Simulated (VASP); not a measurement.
# BAs (F-43m) in VASP: further runs

Aim: see how the results for BAs move with the level of theory and the settings. Levels: HSE06, r2SCAN. Tasks: single point.

All numbers are computed with VASP 6.6.1; they aren't measurements. Logs are shortened: lines on timing, memory, paths and dates and some standing lists are left out, and cuts for length are marked.

**1. The cell of the first run**

It takes space group F-43m (No. 216, cubic). The conventional cell has a = 5.041 Å, b = 5.041 Å, c = 5.041 Å, α = 90.00°, β = 90.00°, γ = 90.00°. B (site symmetry -43m) has 4 As at 2.18 Å as nearest neighbours. Around As (site symmetry -43m) lie 4 B at 2.18 Å.

The cell was built by a generator and needn't be a form met in nature.

**2. Single point, HSE06 (hydrostatic strain +5.4%)**

Contents of POSCAR:

```
BAs
1.0
    0.0000000000      2.5205500808      2.5205500808
    2.5205500808      0.0000000000      2.5205500808
    2.5205500808      2.5205500808      0.0000000000
B As
1 1
Direct
    0.0000000000      0.0000000000      0.0000000000
    0.2500000000      0.2500000000      0.2500000000
```

Contents of INCAR.step1:

```
SYSTEM = BAs
  PREC = Accurate
  ENCUT = 520
  EDIFF = 1E-5
  ISMEAR = 0
  SIGMA = 0.01
  LREAL = .FALSE.
  LASPH = .TRUE.
  NELM = 100
  ALGO = Normal
  ISIF = 2
  LWAVE = .TRUE.
  LCHARG = .FALSE.
  GGA = PE
  NBANDS = 11
```

Contents of INCAR.step2:

```
SYSTEM = BAs
  PREC = Accurate
  ENCUT = 520
  EDIFF = 1E-7
  ISMEAR = 0
  SIGMA = 0.01
  LREAL = .FALSE.
  LASPH = .TRUE.
  NELM = 100
  ALGO = Normal
  ISIF = 2
  LWAVE = .FALSE.
  LCHARG = .FALSE.
  GGA = PE
  LHFCALC = .TRUE.
  HFSCREEN = 0.2079
  PRECFOCK = Normal
  ISTART = 1
  NBANDS = 11
```

Contents of KPOINTS:

```
Automatic mesh
0
G
  6 6 6
  0 0 0
```

Potentials or basis: VASP PAW PBE potentials, release 64 (B, As).

Command:

```
cat potpaw_PBE.64/B/POTCAR potpaw_PBE.64/As/POTCAR > POTCAR
cp INCAR.step1 INCAR
mpirun -np 1 vasp_std > vasp.out
cp INCAR.step2 INCAR
mpirun -np 1 vasp_std > vasp.out
```

OUTCAR:

```text
SYSTEM = BAs
   PREC = Accurate
   ENCUT = 520
   EDIFF = 1E-7
   ISMEAR = 0
   LREAL = .FALSE.
   LASPH = .TRUE.
   NELM = 100
   ISIF = 2
   GGA = PE
   LHFCALC = .TRUE.
   HFSCREEN = 0.2079
   PRECFOCK = Normal
   ISTART = 1

 ion  position               nearest neighbor table
   1  0.000  0.000  0.000-   2 2.18   2 2.18   2 2.18   2 2.18
   2  0.250  0.250  0.250-   1 2.18   1 2.18   1 2.18   1 2.18

  LATTYP: Found a face centered cubic cell.
 ALAT       =     5.0411001616

  Lattice vectors:

 A1 = (   0.0000000000,   2.5205500808,   2.5205500808)
 A2 = (   2.5205500808,   0.0000000000,   2.5205500808)
 A3 = (   2.5205500808,   2.5205500808,   0.0000000000)

Analysis of symmetry for initial positions (statically):
=====================================================================
 Subroutine PRICEL returns:
 Original cell was already a primitive cell.

 Routine SETGRP: Setting up the symmetry group for a
 face centered cubic supercell.

 Subroutine GETGRP returns: Found 24 space group operations
 (whereof 24 operations were pure point group operations)
 out of a pool of 48 trial point group operations.

The static configuration has the point symmetry T_d .

Analysis of symmetry for dynamics (positions and initial velocities):
=====================================================================
 Subroutine PRICEL returns:
 Original cell was already a primitive cell.

 Routine SETGRP: Setting up the symmetry group for a
 face centered cubic supercell.

 Subroutine GETGRP returns: Found 24 space group operations
 (whereof 24 operations were pure point group operations)
 out of a pool of 48 trial point group operations.

The dynamic configuration has the point symmetry T_d .

 Subroutine INISYM returns: Found 24 space group operations
 (whereof 24 operations are pure point group operations),
 and found     1 'primitive' translations

----------------------------------------------------------------------------------------

                                     Primitive cell

  volume of cell :      32.0270

  direct lattice vectors                    reciprocal lattice vectors
     0.000000000  2.520550081  2.520550081    -0.198369397  0.198369397  0.198369397
     2.520550081  0.000000000  2.520550081     0.198369397 -0.198369397  0.198369397
     2.520550081  2.520550081  0.000000000     0.198369397  0.198369397 -0.198369397

  length of vectors
     3.564596109  3.564596109  3.564596109     0.343585875  0.343585875  0.343585875

  position of ions in fractional coordinates (direct lattice)
     0.000000000  0.000000000  0.000000000
     0.250000000  0.250000000  0.250000000
[... 88 lines left out ...]
     AMIX_MAG =   1.60;   BMIX_MAG =  1.00
  volume/ion in A,a.u.               =      16.01       108.06
  Fermi-wavevector in a.u.,A,eV,Ry     =   1.031018  1.948341 14.462962  1.062998
  Thomas-Fermi vector in A             =   2.165145
   LORBIT       =      0    0 simple, 1 ext, 2 COOP (PROOUT), +10 PAW based schemes
   GGA     = PE    functional components
   LHFCALC =     T    Hartree Fock is set to
   PRECFOCK=normal    Normal, Fast or Accurate (Low or Medium for compatibility)
   ENCUT4O =  -1.0   cutoff for four orbital integrals eV
   NKREDX  =     1    reduce k-point grid by
   NKREDY  =     1    reduce k-point grid by
   NKREDZ  =     1    reduce k-point grid by
   AEXX    =    0.2500 exact exchange contribution
   HFSCREEN=    0.2079 screening length (either q_TF or 0.3 A-1)
   HFSCREENC=   0.2079 screening length for correlation (either q_TF or 0.3 A-1)
   ENCUTFOCK=  -1.0 apply spherical cutoff to Coloumb kernel
   IVDW    =     0    specifies the selected vdW correction
   LEPSILON=     F    determine dielectric tensor
   LRPA    =     F    only Hartree local field effects (RPA)
 non-spin polarized calculation
 Gauss-broadening in eV      SIGMA  =   0.01
  energy-cutoff  :      520.00
  volume of cell :       32.03
 maximum number of plane-waves:       881
 NGX is ok and might be reduce to    28
  NGX = 20; NGY = 20; NGZ = 20

 number of electron       8.0000000 magnetization

 Free energy of the ion-electron system (eV)
  ---------------------------------------------------
  ext. energy  EPLUGINS =         0.00000000
  ---------------------------------------------------
  free energy    TOTEN  =       -12.93955194 eV

  energy without entropy =      -12.93955194  energy(sigma->0) =      -12.93955194

 E-fermi :   4.1049     XC(G=0):  -8.2275

 val. band max:        4.0627041786   @ k =   0.0000   0.0000   0.0000
 cond. band min:       6.1201167137   @ k =   0.3333   0.3333   0.0000
 fundamental gap:      2.0574125351
 Fermi energy:         4.1048580044

 k-point     1 :       0.0000    0.0000    0.0000
  band No.  band energies     occupation
      1     -11.4258      2.00000
      2       4.0627      2.00000
      3       4.0627      2.00000
      4       4.0627      2.00000
      5       7.8090      0.00000
      6       7.9748      0.00000
      7       7.9748      0.00000
      8       7.9748      0.00000
      9      13.8925      0.00000
     10      17.4412      0.00000
     11      17.4412      0.00000
[... 197 lines left out ...]
 k-point    16 :      -0.3333    0.5000    0.1667
  band No.  band energies     occupation
      1      -7.5116      2.00000
      2      -4.2719      2.00000
      3      -0.6316      2.00000
      4      -0.4318      2.00000
      5       8.5385      0.00000
      6       8.6209      0.00000
      7      12.9094      0.00000
      8      13.1771      0.00000
      9      16.5265      0.00000
     10      19.2157      0.00000
     11      20.0539      0.00000

------------------------ aborting loop because EDIFF is reached ----------------------------------------

  FORCE on cell =-STRESS in cart. coord.  units (eV):
  Direction    XX          YY          ZZ          XY          YZ          ZX
  --------------------------------------------------------------------------------------
  -------------------------------------------------------------------------------------
  Total       -3.4694444     -3.4694444     -3.4694444      0.0000000      0.0000000     -0.0000000
  in kB     -173.5619503   -173.5619503   -173.5619503      0.0000000      0.0000000     -0.0000000
  external PRESSURE =    -173.5619503 kB  Pullay stress =       0.0000000 kB

 VOLUME and BASIS-vectors are now :
 -----------------------------------------------------------------------------
  energy-cutoff  :      520.00
  volume of cell :       32.03
      direct lattice vectors                 reciprocal lattice vectors
     0.000000000  2.520550081  2.520550081    -0.198369397  0.198369397  0.198369397
     2.520550081  0.000000000  2.520550081     0.198369397 -0.198369397  0.198369397
     2.520550081  2.520550081  0.000000000     0.198369397  0.198369397 -0.198369397

 POSITION                                       TOTAL-FORCE (eV/Angst)
 -----------------------------------------------------------------------------------
      0.00000      0.00000      0.00000        -0.000000     -0.000000     -0.000000
      1.26028      1.26028      1.26028         0.000000      0.000000      0.000000
 -----------------------------------------------------------------------------------
    total drift:                               -0.000000      0.000000     -0.000000

  FREE ENERGIE OF THE ION-ELECTRON SYSTEM (eV)
  ---------------------------------------------------
  free  energy   TOTEN  =       -12.9395519373 eV

  energy  without entropy=      -12.9395519373  energy(sigma->0) =      -12.93955194
```

Wall time 4.8 min (1 thread of Intel Xeon Platinum 8488C (Sapphire Rapids), shared host); peak memory 0.27 GiB.

Results:

```yaml
Free_energy: -12.9396 eV
Pressure: -17.4 GPa
Band_gap_on_the_k_mesh: 2.06 eV, indirect (least direct gap 3.75 eV)
```

Caveat: so large a pressure means that the cell lies far from this level's equilibrium, or that cutoff or potentials fall short; the potentials were made for another functional, which shifts forces and pressure. A k mesh can miss the band edges.

**3. Single point, r2SCAN (uniaxial_x strain +4.5%)**

Contents of POSCAR:

```
BAs
1.0
    0.0000000000      2.3918676038      2.3918676038
    2.4987840856      0.0000000000      2.3918676038
    2.4987840856      2.3918676038      0.0000000000
B As
1 1
Direct
    0.0000000000      0.0000000000      0.0000000000
    0.2500000000      0.2500000000      0.2500000000
```

Contents of INCAR.step1:

```
PREC = Accurate
ENCUT = 520
ISMEAR = 0
SIGMA = 0.01
LREAL = F
LASPH = T
NELM = 100
NBANDS = 11
GGA = PE
ALGO = Normal
EDIFF = 1E-4
LWAVE = T
LCHARG = F
```

Contents of INCAR.step2:

```
PREC = Accurate
ENCUT = 520
EDIFF = 1E-6
ISMEAR = 0
SIGMA = 0.01
LREAL = F
LASPH = T
NELM = 100
ALGO = Normal
ISIF = 2
LWAVE = F
LCHARG = F
METAGGA = R2SCAN
LMIXTAU = T
NBANDS = 11
ISTART = 1
```

Contents of KPOINTS:

```
Automatic mesh
0
Gamma
  10 10 10
```

Potentials or basis: VASP PAW PBE potentials, release 64 (B, As).

Command:

```
cat potpaw_PBE.64/B/POTCAR potpaw_PBE.64/As/POTCAR > POTCAR
cp INCAR.step1 INCAR
mpirun -np 1 vasp_std > vasp.out
cp INCAR.step2 INCAR
mpirun -np 1 vasp_std > vasp.out
```

Run time: 78 s. Hardware: 1 thread of Intel Xeon Platinum 8488C (Sapphire Rapids), shared host; peak memory 0.18 GiB.

The run converged. Its results:

- Free energy: -22.2105 eV
- Pressure: -5.5 GPa
- Band gap on the k mesh: 1.08 eV, indirect (least direct gap 3.15 eV)

Stress tensor (GPa, compression positive):
```
-12.06   0.00   0.00
  0.00  -2.16   0.00
  0.00   0.00  -2.16
```

Levels at points of the mesh, in eV from the valence-band top:
| k point | band 2 | band 3 | band 4 | band 5 | band 6 | band 7 |
| --- | --- | --- | --- | --- | --- | --- |
| (0.00, 0.00, 0.00) | -0.46 | 0.00 | 0.00 | 3.15 | 3.15 | 3.45 |
| (0.50, 0.00, 0.00) | -9.04 | -2.27 | -1.73 | 2.43 | 4.80 | 5.02 |
| (0.50, 0.50, 0.00) | -8.82 | -4.42 | -4.34 | 1.36 | 1.40 | 11.17 |
| (0.00, 0.50, 0.50) | -9.16 | -3.97 | -3.97 | 1.87 | 1.96 | 11.48 |

Caveat: the PAW data sets were made with another functional, which shifts forces and pressure a little.

**4. Single point, HSE06 (uniaxial_x strain +4.5%)**

POSCAR is that of step 3.

Contents of INCAR.step1:

```
SYSTEM = BAs
ALGO = Normal
EDIFF = 1E-5
ENCUT = 520
GGA = PE
ISIF = 2
ISMEAR = 0
LASPH = .TRUE.
LCHARG = .FALSE.
LREAL = .FALSE.
LWAVE = .TRUE.
NBANDS = 11
NELM = 100
PREC = Accurate
SIGMA = 0.01
```

Contents of INCAR.step2:

```
SYSTEM = BAs
ALGO = Normal
EDIFF = 1E-6
ENCUT = 520
GGA = PE
HFSCREEN = 0.2079
ISIF = 2
ISMEAR = 0
ISTART = 1
LASPH = .TRUE.
LCHARG = .FALSE.
LHFCALC = .TRUE.
LREAL = .FALSE.
LWAVE = .FALSE.
NBANDS = 11
NELM = 100
PREC = Accurate
PRECFOCK = Normal
SIGMA = 0.01
```

Contents of KPOINTS:

```
k-points
0
G
  6 6 6
  0 0 0
```

Command:

```
cat potpaw_PBE.64/B/POTCAR potpaw_PBE.64/As/POTCAR > POTCAR
cp INCAR.step1 INCAR
mpirun -np 1 vasp_std > vasp.out
cp INCAR.step2 INCAR
mpirun -np 1 vasp_std > vasp.out
```

Run time: 8.4 min. Hardware: 1 thread of Intel Xeon Platinum 8488C (Sapphire Rapids), shared host; peak memory 0.27 GiB.

The run converged. Its results:

* Free energy: -13.1855 eV
* Pressure: -6.9 GPa
* Band gap on the k mesh: 1.65 eV, indirect (least direct gap 3.82 eV)

Stress tensor (GPa, compression positive):
```
-13.51   0.00   0.00
  0.00  -3.57   0.00
  0.00   0.00  -3.57
```

Levels at points of the mesh, in eV from the valence-band top:
```tsv
k point	band 1	band 2	band 3	band 4	band 5	band 6	band 7	band 8
(0.00, 0.00, 0.00)	-16.65	-0.46	0.00	0.00	3.82	3.82	4.10	5.04
(0.50, 0.00, 0.00)	-13.63	-9.48	-2.32	-1.77	3.00	5.41	5.67	9.79
(0.50, 0.50, 0.00)	-12.09	-9.23	-4.57	-4.49	1.82	1.86	11.93	12.56
(0.00, 0.50, 0.50)	-12.45	-9.58	-4.11	-4.11	2.32	2.41	12.27	12.27
```

Caveat: the PAW data sets were made with another functional, which shifts forces and pressure a little. A k mesh can miss the band edges.

**5. Single point, HSE06 (shear_xy strain +1.7%)**

Contents of POSCAR:

```
BAs
1.0
    0.0197329077      2.3918676038      2.3918676038
    2.3918676038      0.0197329077      2.3918676038
    2.4116005115      2.4116005115      0.0000000000
B As
1 1
Direct
    0.0006667069      0.0006667069     -0.0006667069
    0.2493332931      0.2493332931      0.2506667069
```

Contents of INCAR.step1:

```
PREC = Accurate
ENCUT = 520
EDIFF = 1E-5
ISMEAR = 0
SIGMA = 0.01
LREAL = F
LASPH = T
NELM = 100
ALGO = Normal
ISIF = 2
LWAVE = T
LCHARG = F
NBANDS = 11
GGA = PE
```

Contents of INCAR.step2:

```
PREC = Accurate
ENCUT = 520
EDIFF = 1E-7
ISMEAR = 0
SIGMA = 0.01
LREAL = F
LASPH = T
NELM = 100
ALGO = Normal
ISIF = 2
LWAVE = F
LCHARG = F
GGA = PE
LHFCALC = T
HFSCREEN = 0.2079
PRECFOCK = Normal
NBANDS = 11
ISTART = 1
```

Contents of KPOINTS:

```
regular mesh
0
Gamma
  6 6 6
```

Command:

```
cat potpaw_PBE.64/B/POTCAR potpaw_PBE.64/As/POTCAR > POTCAR
cp INCAR.step1 INCAR
mpirun -np 1 vasp_std > vasp.out
cp INCAR.step2 INCAR
mpirun -np 1 vasp_std > vasp.out
```

Wall time 15 min (1 thread of Intel Xeon Platinum 8488C (Sapphire Rapids), shared host); peak memory 0.27 GiB.

Results (log left out):

* Free energy: -13.2383 eV
* Pressure: -1.1 GPa
* Largest force: 0.005 eV/Å
* Band gap on the k mesh: 1.87 eV, indirect (least direct gap 3.91 eV)

Forces in eV/Å, atoms in the order of the input:
```
B    0.000  0.000  0.005
As   0.000  0.000 -0.005
```

Stress tensor (GPa, compression positive):
```
-1.12 -2.61  0.00
-2.61 -1.12  0.00
 0.00  0.00 -1.17
```

Levels at points of the mesh, in eV from the valence-band top:
```tsv
k point	band 1	band 2	band 3	band 4	band 5	band 6	band 7	band 8	band 9
(0.00, 0.00, 0.00)	-16.98	-0.12	-0.07	0.00	3.91	4.02	4.18	5.79	10.54
(0.50, 0.00, 0.00)	-13.73	-9.72	-2.11	-2.09	3.35	5.53	5.64	9.89	13.99
(0.50, 0.50, 0.00)	-12.30	-9.52	-4.63	-4.37	1.87	2.24	12.79	12.88	14.33
(0.00, 0.00, 0.50)	-13.86	-9.73	-2.00	-1.97	3.59	5.62	5.73	10.00	13.94
(0.50, 0.00, 0.50)	-12.30	-9.52	-4.50	-4.50	2.02	2.09	12.80	12.83	14.36
```

Caveat: the PAW data sets were made with another functional, which shifts forces and pressure a little. A k mesh can miss the band edges.

**6. Summary**

| level | cell | k mesh | exchange at q = 0 | grid for exact exchange (PRECFOCK) | screening parameter | gap on the mesh (eV) | pressure (GPa) |
| --- | --- | --- | --- | --- | --- | --- | --- |
| HSE06 | hydrostatic strain +5.4% | 6 × 6 × 6 | truncated | Normal | 0.2079 1/A | 2.06 | -17.4 |
| r2SCAN | uniaxial_x strain +4.5% | 10 × 10 × 10 | - | - | - | 1.08 | -5.5 |
| HSE06 | uniaxial_x strain +4.5% | 6 × 6 × 6 | truncated | Normal | 0.2079 1/A | 1.65 | -6.9 |
| HSE06 | shear_xy strain +1.7% | 6 × 6 × 6 | truncated | Normal | 0.2079 1/A | 1.87 | -1.1 |

Alike in all rows: task single point; potentials or basis VASP PAW PBE potentials, release 64 (B, As); no spin polarisation; cutoff (eV) 520; smearing gaussian 0.01 eV.

Caveats: the PAW data sets were made with another functional, which shifts forces and pressure a little (some runs); so large a pressure means that the cell lies far from this level's equilibrium, or that cutoff or potentials fall short (some runs); the potentials were made for another functional, which shifts forces and pressure (some runs).

Absolute energies hang on the potentials; compare differences alone.
